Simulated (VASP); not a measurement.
# MgSe in VASP: one cell, several levels of theory

What does VASP give for MgSe (zincblende), the cell held fixed? Runs: PBE, r2SCAN. The results are then set beside those of the unnamed code for the same cell. This is a trial cell built on a prototype, not taken from a measured structure, and it needn't be the compound's ground state.

Program: VASP 6.6.1. PAW datasets, plane waves. The cell comes from a prototype generator: it can be a known phase or a hypothetical one. Spin polarisation is off.

### 1 Starting point

The cell comes from an earlier relaxation with r2SCAN in another program.

It is cubic, F-43m (No. 216); a = 5.947 Å in the conventional setting, 26.29 Å³ an atom. Around Mg lie 4 Se at 2.58 Å; around Se lie 4 Mg at 2.58 Å.

Coordinates:

```cif
data_structure
_symmetry_space_group_name_H-M 'F-43m'
_symmetry_Int_Tables_number 216
_cell_length_a 5.9471
_cell_length_b 5.9471
_cell_length_c 5.9471
_cell_angle_alpha 90.000
_cell_angle_beta 90.000
_cell_angle_gamma 90.000
_cell_volume 210.34
loop_
_atom_site_label
_atom_site_type_symbol
_atom_site_symmetry_multiplicity
_atom_site_Wyckoff_symbol
_atom_site_fract_x
_atom_site_fract_y
_atom_site_fract_z
_atom_site_occupancy
Mg1 Mg 4 a 0.00000 0.00000 0.00000 1
Se1 Se 4 d 0.25000 0.25000 0.75000 1
```

### 2 PBE at this geometry

INCAR reads:

```
ENCUT = 520.000000
SIGMA = 0.020000
EDIFF = 1.00e-07
GGA = PE
PREC = Accurate
IBRION = -1
ISIF = 2
ISMEAR = -1
NBANDS = 11
NELM = 120
NSW = 0
LASPH = .TRUE.
LCHARG = .TRUE.
LELF = .TRUE.
LWAVE = .FALSE.
LREAL = .FALSE.
```

KPOINTS reads:

```
KPOINTS created by Atomic Simulation Environment
0
Gamma
8 8 8
0 0 0
```

KPOINTS_OPT reads:

```
special points
6
Reciprocal
0.0000000000 0.0000000000 0.0000000000 1
-0.5000000000 -0.5000000000 0.0000000000 1
-0.3750000000 -0.3750000000 0.2500000000 1
-0.3750000000 0.0000000000 0.3750000000 1
0.0000000000 0.0000000000 0.5000000000 1
-0.5000000000 -0.2500000000 0.2500000000 1
```

POSCAR reads:

```
Mg Se
 1.0000000000000000
    -0.0000000000000000    2.9735414862069010    2.9735414862069010
     2.9735414862069010    0.0000000000000000    2.9735414862069010
     2.9735414862069010    2.9735414862069010    0.0000000000000000
 Mg  Se
   1   1
Cartesian
  0.0000000000000000  0.0000000000000000 -0.0000000000000000
  1.4867707431034505  1.4867707431034505  1.4867707431034505
```

Potentials: the recommended PBE PAW datasets, 8 valence electrons in the neutral cell.

Command:

```sh
mpirun -np 1 vasp_std
```

Printed to the terminal (iteration lines stand in OSZICAR):

```text
POSCAR found type information on POSCAR MgSe
 POSCAR found :  2 types and       2 ions
 LDA part: xc-table for (Slater+PW92), standard interpolation
 POSCAR, INCAR and KPOINTS ok, starting setup
 FFT: planning ... GRIDC
 FFT: planning ... GRID_SOFT
 FFT: planning ... GRID
 WAVECAR not read
 entering main loop
 Start KPOINTS_OPT (optional k-point list driver)
k-point batch [1-6\6]
```

OSZICAR:

```text
N       E                     dE             d eps       ncg     rms          rms(c)
DAV:   1     0.252932363455E+02    0.25293E+02   -0.33091E+03   646   0.576E+02
DAV:   2    -0.605695031806E+01   -0.31350E+02   -0.30225E+02   763   0.921E+01
DAV:   3    -0.785583499476E+01   -0.17989E+01   -0.17967E+01   766   0.254E+01
DAV:   4    -0.786793173748E+01   -0.12097E-01   -0.12096E-01   753   0.251E+00
DAV:   5    -0.786803065415E+01   -0.98917E-04   -0.98916E-04   797   0.218E-01    0.299E+00
DAV:   6    -0.754490927457E+01    0.32312E+00   -0.67909E-01   695   0.291E+00    0.182E+00
DAV:   7    -0.751044459342E+01    0.34465E-01   -0.25561E-01   734   0.193E+00    0.102E+00
DAV:   8    -0.751591976202E+01   -0.54752E-02   -0.14361E-02   722   0.625E-01    0.368E-01
DAV:   9    -0.751567125038E+01    0.24851E-03   -0.52085E-04   740   0.109E-01    0.194E-01
DAV:  10    -0.751578415442E+01   -0.11290E-03   -0.53939E-04   707   0.974E-02    0.277E-02
DAV:  11    -0.751579444976E+01   -0.10295E-04   -0.62637E-05   725   0.311E-02    0.281E-02
DAV:  12    -0.751579610912E+01   -0.16594E-05   -0.76668E-06   764   0.119E-02    0.260E-03
DAV:  13    -0.751579615496E+01   -0.45840E-07   -0.12459E-07   734   0.188E-03
   1 F= -.75157962E+01 E0= -.75157962E+01  d E =-.819862E-11
       N       E                     dE             ncg
DAV:   1     0.318202862859E+03   -0.14202E+04      132
DAV:   2     0.144018424904E+03   -0.17418E+03      153
DAV:   3     0.134008671895E+03   -0.10010E+02      176
DAV:   4     0.133947621748E+03   -0.61050E-01      153
DAV:   5     0.133947035947E+03   -0.58580E-03      170
DAV:   6     0.133947025644E+03   -0.10303E-04      159
DAV:   7     0.133947025428E+03   -0.21616E-06      172
DAV:   8     0.133947025423E+03   -0.46190E-08      143
```

The lines after F= are the extra pass for the points of KPOINTS_OPT, at fixed density; their E is not a total energy.

OUTCAR, selected sections:

```text
k-points           NKPTS =     29   k-points in BZ     NKDIM =     29   number of bands    NBANDS=     11

   NELECT =       8.0000    total number of electrons

   dimension x,y,z NGX =    32 NGY =   32 NGZ =   32
   dimension x,y,z NGXF=    64 NGYF=   64 NGZF=   64

  energy-cutoff  :      520.00
  volume of cell :       52.58
      direct lattice vectors                 reciprocal lattice vectors
     0.000000000  2.973541486  2.973541486    -0.168149663  0.168149663  0.168149663
     2.973541486  0.000000000  2.973541486     0.168149663 -0.168149663  0.168149663
     2.973541486  2.973541486  0.000000000     0.168149663  0.168149663 -0.168149663

 k-points in reciprocal lattice and weights: KPOINTS created by Atomic Simulation Env
   0.00000000  0.00000000  0.00000000       0.002
   0.12500000  0.00000000  0.00000000       0.016
   0.25000000  0.00000000  0.00000000       0.016
   0.37500000  0.00000000  0.00000000       0.016
   0.50000000  0.00000000  0.00000000       0.008
   0.12500000  0.12500000  0.00000000       0.012
   0.25000000  0.12500000  0.00000000       0.047
   0.37500000  0.12500000  0.00000000       0.047
[... 21 more k-points ...]

 E-fermi :   1.0815

 k-point     1 :       0.0000    0.0000    0.0000
  band No.  band energies     occupation
      1     -10.9325      2.00000
      2       0.6684      2.00000
      3       0.6684      2.00000
      4       0.6684      2.00000
      5       3.3078      0.00000
      6       7.7823      0.00000
      7       7.7823      0.00000
      8       7.7823      0.00000
      9      10.9552      0.00000
     10      10.9552      0.00000
     11      12.3343      0.00000

 k-point     2 :       0.1250    0.0000    0.0000
  band No.  band energies     occupation
      1     -10.8598      2.00000
      2      -0.1024      2.00000
      3       0.6082      2.00000
      4       0.6082      2.00000
      5       4.0453      0.00000
      6       7.6163      0.00000
      7       7.9568      0.00000
      8       7.9568      0.00000
      9      10.4186      0.00000
     10      10.4186      0.00000
     11      12.3521      0.00000

 k-point     3 :       0.2500    0.0000    0.0000
  band No.  band energies     occupation
      1     -10.6732      2.00000
      2      -1.3008      2.00000
      3       0.4732      2.00000
      4       0.4732      2.00000
      5       4.8437      0.00000
      6       7.8316      0.00000
      7       8.0418      0.00000
      8       8.0418      0.00000
      9      10.3989      0.00000
     10      10.3989      0.00000
     11      11.5477      0.00000

 k-point     4 :       0.3750    0.0000    0.0000
  band No.  band energies     occupation
      1     -10.4678      2.00000
      2      -2.2003      2.00000
      3       0.3505      2.00000
      4       0.3505      2.00000
      5       4.9385      0.00000
      6       7.7516      0.00000
      7       7.7516      0.00000
      8       8.5914      0.00000
      9      11.5478      0.00000
     10      11.6395      0.00000
     11      11.6395      0.00000

 k-point     5 :       0.5000    0.0000    0.0000
  band No.  band energies     occupation
      1     -10.3761      2.00000
      2      -2.5335      2.00000
      3       0.3028      2.00000
      4       0.3028      2.00000
      5       4.8918      0.00000
      6       7.6011      0.00000
      7       7.6011      0.00000
      8       8.8498      0.00000
      9      12.2397      0.00000
     10      13.4520      0.00000
     11      13.4520      0.00000

 k-point     6 :       0.1250    0.1250    0.0000
  band No.  band energies     occupation
      1     -10.8356      2.00000
      2      -0.1139      2.00000
      3       0.4695      2.00000
      4       0.4695      2.00000
      5       4.3119      0.00000
      6       7.1991      0.00000
      7       8.2276      0.00000
      8       8.2276      0.00000
      9       9.4192      0.00000
     10      11.2063      0.00000
     11      13.2961      0.00000

 k-point     7 :       0.2500    0.1250    0.0000
  band No.  band energies     occupation
      1     -10.6867      2.00000
      2      -1.0088      2.00000
      3       0.2886      2.00000
      4       0.3221      2.00000
      5       5.1291      0.00000
      6       6.9693      0.00000
      7       8.0978      0.00000
      8       8.5593      0.00000
      9       9.4430      0.00000
     10      11.2931      0.00000
     11      12.7861      0.00000

 k-point     8 :       0.3750    0.1250    0.0000
  band No.  band energies     occupation
      1     -10.4852      2.00000
      2      -1.9074      2.00000
      3       0.0958      2.00000
      4       0.1721      2.00000
      5       5.4262      0.00000
      6       7.1558      0.00000
      7       8.0603      0.00000
      8       8.3681      0.00000
      9      10.6557      0.00000
     10      12.2645      0.00000
     11      12.3929      0.00000

 k-point     9 :       0.5000    0.1250    0.0000
  band No.  band energies     occupation
      1     -10.3515      2.00000
      2      -2.3872      2.00000
      3      -0.1142      2.00000
      4       0.1743      2.00000
      5       5.4334      0.00000
      6       6.9574      0.00000
      7       8.0487      0.00000
      8       9.0625      0.00000
      9      11.5085      0.00000
     10      13.0922      0.00000
     11      13.3249      0.00000

 k-point    10 :      -0.3750    0.1250    0.0000
  band No.  band energies     occupation
      1     -10.3821      2.00000
      2      -2.2803      2.00000
      3      -0.1934      2.00000
      4       0.2919      2.00000
      5       5.5086      0.00000
      6       7.0671      0.00000
      7       7.9684      0.00000
      8       8.9228      0.00000
      9      11.2668      0.00000
     10      12.1720      0.00000
     11      13.2471      0.00000

 k-point    11 :      -0.2500    0.1250    0.0000
  band No.  band energies     occupation
      1     -10.5536      2.00000
      2      -1.6386      2.00000
      3      -0.0835      2.00000
      4       0.4692      2.00000
      5       5.5009      0.00000
      6       7.4101      0.00000
      7       7.9906      0.00000
      8       8.1530      0.00000
      9       9.7944      0.00000
     10      11.8369      0.00000
     11      12.6717      0.00000

 k-point    12 :      -0.1250    0.1250    0.0000
  band No.  band energies     occupation
      1     -10.7488      2.00000
      2      -0.7500      2.00000
      3       0.2365      2.00000
      4       0.6066      2.00000
      5       4.8326      0.00000
      6       7.3493      0.00000
      7       8.1196      0.00000
      8       8.1750      0.00000
      9       9.5426      0.00000
     10      10.7566      0.00000
     11      13.1369      0.00000

 k-point    13 :       0.2500    0.2500    0.0000
  band No.  band energies     occupation
      1     -10.5875      2.00000
      2      -1.2160      2.00000
      3       0.0516      2.00000
      4       0.0516      2.00000
      5       5.2718      0.00000
      6       6.3141      0.00000
      7       8.4338      0.00000
      8       9.3628      0.00000
      9       9.3628      0.00000
     10      11.9564      0.00000
     11      14.8802      0.00000

 k-point    14 :       0.3750    0.2500    0.0000
  band No.  band energies     occupation
      1     -10.4240      2.00000
      2      -1.7505      2.00000
      3      -0.2628      2.00000
      4      -0.1015      2.00000
      5       5.2111      0.00000
      6       6.3801      0.00000
      7       8.3459      0.00000
      8       9.6054      0.00000
      9      10.6918      0.00000
     10      12.8265      0.00000
     11      14.2266      0.00000

 k-point    15 :       0.5000    0.2500    0.0000
  band No.  band energies     occupation
      1     -10.2895      2.00000
      2      -2.0905      2.00000
      3      -0.7322      2.00000
      4      -0.1031      2.00000
      5       5.2962      0.00000
      6       7.0478      0.00000
      7       8.4305      0.00000
      8       9.2552      0.00000
      9      11.4172      0.00000
     10      13.3781      0.00000
     11      14.3757      0.00000

 k-point    16 :      -0.3750    0.2500    0.0000
  band No.  band energies     occupation
      1     -10.2740      2.00000
      2      -2.0742      2.00000
      3      -1.0297      2.00000
      4       0.0465      2.00000
      5       5.6525      0.00000
      6       7.2642      0.00000
      7       8.9162      0.00000
      8       8.9181      0.00000
      9      10.9456      0.00000
     10      11.2959      0.00000
     11      14.3595      0.00000

[... the tables of k-points 17 to 29 left out ...]

  Total        0.3602710      0.3602710      0.3602710      0.0000000      0.0000000      0.0000000
  in kB       10.9771076     10.9771076     10.9771076      0.0000000      0.0000000      0.0000000
  external PRESSURE =      10.9771076 kB  Pullay stress =       0.0000000 kB

 POSITION                                       TOTAL-FORCE (eV/Angst)
 -----------------------------------------------------------------------------------
      0.00000      0.00000      0.00000         0.000000      0.000000      0.000000
      1.48677      1.48677      1.48677         0.000000     -0.000000     -0.000000
 -----------------------------------------------------------------------------------
    total drift:                               -0.000000     -0.000000     -0.000000

  FREE ENERGIE OF THE ION-ELECTRON SYSTEM (eV)
  ---------------------------------------------------
  free  energy   TOTEN  =        -7.5157961550 eV

  energy  without entropy=       -7.5157961550  energy(sigma->0) =       -7.51579615
```

Hardware: 1 MPI rank of Intel Xeon Platinum 8488C, shared host.

The levels at the points of KPOINTS_OPT are read from vasprun.xml.

Near the gap, in eV above the top of the last filled band v; c is the band after it:

```
point    v−1      v     c   c+1
    Γ   0.00   0.00  2.64  7.11
    X  -1.11  -1.11  3.44  4.89
    U  -1.93  -0.88  4.31  6.38
    K  -1.93  -0.88  4.31  6.38
    L  -0.37  -0.37  4.22  6.93
    W  -1.87  -1.39  5.20  7.13
```

Gap with PBE: 2.64 eV, direct (Γ). Pressure: 1.10 GPa; the forces vanish within 0.01 eV/Å.

The maps below are laid out on this run's own conventional cell (a, b, c = 5.947, 5.947, 5.947 Å).

Density in a lattice plane of the grid's cell (edges 5.95 and 5.95 Å, at 0.000 of the third edge), which holds Mg.

Values in e/Å³, 12 rows by 12 columns:
```
0.04 0.06 0.09 0.08 0.05 0.03 0.02 0.03 0.05 0.08 0.09 0.06
0.07 0.09 0.12 0.12 0.08 0.05 0.03 0.05 0.08 0.12 0.12 0.09
0.06 0.08 0.12 0.14 0.12 0.08 0.06 0.08 0.12 0.14 0.12 0.08
0.03 0.05 0.08 0.12 0.12 0.09 0.07 0.09 0.12 0.12 0.08 0.05
0.02 0.03 0.05 0.08 0.09 0.06 0.04 0.06 0.09 0.08 0.05 0.03
0.01 0.02 0.03 0.06 0.07 0.04 0.02 0.04 0.07 0.06 0.03 0.02
0.02 0.03 0.05 0.08 0.09 0.06 0.04 0.06 0.09 0.08 0.05 0.03
0.03 0.05 0.08 0.12 0.12 0.09 0.07 0.09 0.12 0.12 0.08 0.05
0.06 0.08 0.12 0.14 0.12 0.08 0.06 0.08 0.12 0.14 0.12 0.08
0.07 0.09 0.12 0.12 0.08 0.05 0.03 0.05 0.08 0.12 0.12 0.09
0.04 0.06 0.09 0.08 0.05 0.03 0.02 0.03 0.05 0.08 0.09 0.06
0.02 0.04 0.07 0.06 0.03 0.02 0.01 0.02 0.03 0.06 0.07 0.04
```
Columns run along the first of these edges and rows up along the second, over one cell in 12 and 12 even steps from the bottom left corner. Atoms in the plane (fractional): Mg at (0.00, 0.00), Mg at (0.50, 0.50).

ELF in the same plane.

Ten even steps from '0' (0.00) to '9' (0.67):
```
000233211000000011233200
013666543100000134566531
125899875310001357899852
125899987531113578999852
124789998742124789998742
113578999852125899987531
001357899852125899875310
000134566530003566543100
000011233200000233211000
000001111000000011110000
000011233200000233211000
000134566531013666543100
001357899852125899875310
113578999852125899987531
124789998742124789998742
125899987531113578999852
125899875310001357899852
003566543100000134566530
000233211000000011233200
000011110000000001111000
```
Columns run along the first of these edges and rows up along the second, over one cell in 24 and 20 even steps from the bottom left corner. Atoms in the plane (fractional): Mg at (0.00, 0.00), Mg at (0.50, 0.50).

Both are smooth fields of the valence electrons: close to the nuclei they are not physical.

Outside the cores ELF peaks at 0.90 on the Se–Mg line, 1.0 Å from Se.

[end of part 1 of 2]
